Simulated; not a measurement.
LaIO: settings compared

Run with:

```bash
dft run input.yaml --threads 1 --pin off --max-ram 2560MiB --backend cpu --events-out ev --progress --plain --runs-dir out
```

The input file (plane waves):

```yaml
crystal:
  lattice:
    - [4.509268, 0.0, 0.0]
    - [0.0, 4.509268, 0.0]
    - [0.0, 0.0, 7.533799]
  atoms:
    - { symbol: La, position: [0.25, 0.25, 0.17558] }
    - { symbol: La, position: [0.75, 0.75, 0.82442] }
    - { symbol: I, position: [0.25, 0.25, 0.62991] }
    - { symbol: I, position: [0.75, 0.75, 0.37009] }
    - { symbol: O, position: [0.75, 0.25, 0.0] }
    - { symbol: O, position: [0.25, 0.75, 0.0] }
  symmetry: { tolerance: 0.0003 }
kpoints:
  mp_grid: { grid: [4, 4, 3], shift: [0, 0, 0] }
magnetization:
  spin_polarized: false
scf:
  occupations: { method: methfessel_paxton, width: 0.0544 }
hamiltonian:
  pseudopotentials: { kind: paw }
  xc: pbe
basis:
  ecutwfc: 420
output:
  forces: true
  stress: true
  eigenvalues: true
  write_density: true
  write_potential: true
  elf: true
  volumetric_format: npy
```

Origin of the cell: a known structure type with other elements, at an estimated volume, so it need not be a known compound.

Output of this run (shortened):

```
SCF iter   1: F=—  HF=-28671.109483 eV  Δρ=2.53e-3  dr2=6.96e-3
SCF iter   2: F=—  HF=-28671.109059 eV  S|Δr|=    0.00e0  Δρ=1.58e-3  dr2=1.76e-3  defer=1
SCF iter   3: F=—  HF=-28671.110860 eV  S|Δr|=    0.00e0  Δρ=7.92e-4  dr2=8.90e-4  defer=2
SCF iter   4: F=—  HF=-28671.111193 eV  S|Δr|=    0.00e0  Δρ=1.50e-4  dr2=2.65e-5  defer=1
SCF iter   5: F=—  HF=-28671.111125 eV  S|Δr|=    0.00e0  Δρ=4.97e-5  dr2=4.21e-6  defer=1
SCF iter   6: F=—  HF=-28671.111128 eV  S|Δr|=    0.00e0  Δρ=1.34e-5  dr2=2.80e-7  defer=1
SCF iter   7: F=-28671.111128 eV  HF=-28671.111128 eV  S|Δr|=    0.00e0  Δρ=2.66e-6  dr2=1.02e-8
SCF 1 converged in 7 iterations: F = -28671.111128 eV  dr2 = 1.02e-8
SCF converged after 7 iterations
Stability not checked: this state was not tested for a lower state beside it, because cold or Methfessel-Paxton smearing, or corrected tetrahedra, fill the levels in a way that the test cannot read (fill_not_monotonic; […]
Free energy (F): -28671.111128 eV
Harris-Foulkes:  -28671.111128 eV  (|F-HF|=1.06e-8)
Internal energy: -28671.111128 eV  (E = F + TS)
E sigma→0 (E₀):  -28671.111128 eV
Fermi energy:    9.695176 eV
--- Per-component energies (eV) ---
  E_band       = -754.184723
  E_kinetic    = 1099.548393
  E_local      = -4858.126896  (includes V_loc(G=0)·N_el)
  E_nonlocal   = 107.308239
  E_hartree    = 2334.564170
  E_xc         = -680.720843
  E_vxc        = -738.361144  (∫ρ·V_xc dr)
  E_paw        = -20782.396491  (= ΣΔE_a)
  E_vpaw       = -1033.688773  (= ΣTr[D̂ρ^β])
  E_aug_tail   = 0.004778  (compensation charges beyond the density's cutoff)
  E_ewald      = -5891.292477
  E_smearing   = 0.000000  (= −TS)
  Σ components = -28671.111128   (vs F -28671.111128, Δ=0.00e0)
--- Forces (eV/Å), atoms counted from 1 ---
  atom   1  La     0.000000     0.000000    -2.959612
  atom   2  La     0.000000     0.000000     2.959612
  atom   3  I      0.000000     0.000000     0.172803
  atom   4  I      0.000000     0.000000    -0.172803
  atom   5  O      0.000000     0.000000     0.000000
  atom   6  O      0.000000     0.000000     0.000000
  max |Σ_I F_I| component: 4.44e-16 eV/Å
--- Stress (GPa, compression-positive) ---
       -7.740199       0.000000       0.000000
        0.000000      -7.740199       0.000000
        0.000000       0.000000      -3.915658
  P = ⅓ Tr σ = -6.4654 GPa (-64.654 kbar)
```

The same input was run again with these changes:

1. `basis.ecutrho_ratio` default → 12; `scf.occupations.method` methfessel_paxton → gaussian; `scf.occupations.width` 0.0544 → 0.025
2. `hamiltonian.xc` pbe → r2scan
3. `scf.mixing.preconditioner` default → resta
4. `scf.convergence.dr2_threshold` default → 1.0e-20; `scf.max_iter` default → 60

| run | end | SCF iterations | P (GPa) | max force component (eV/Å) | moment (μB) | ΔE(σ→0) (meV/atom) |
| --- | --- | --- | --- | --- | --- | --- |
| base | converged | 7 | -6.47 | 2.960 | – | 0 |
| 1 | converged | 7 | -6.47 | 2.960 | – | 0.00 |
| 2 | converged | 7 | -7.22 | 3.176 | – | – |
| 3 | converged | 7 | -6.47 | 2.960 | – | 0.00 |
| 4 | converged | 18 | -6.47 | 2.960 | – | 0.00 |

Energies are compared only where functional, datasets, charge and starting cell are the same.

Caveats of the base run: no spin-orbit coupling, though heavy elements are present.

Run 2: the cutoff lies below the datasets' advice.

Time of the base run: 3.4 s of wall time on 1 CPU thread(s) of a shared host, from the program's own first density.
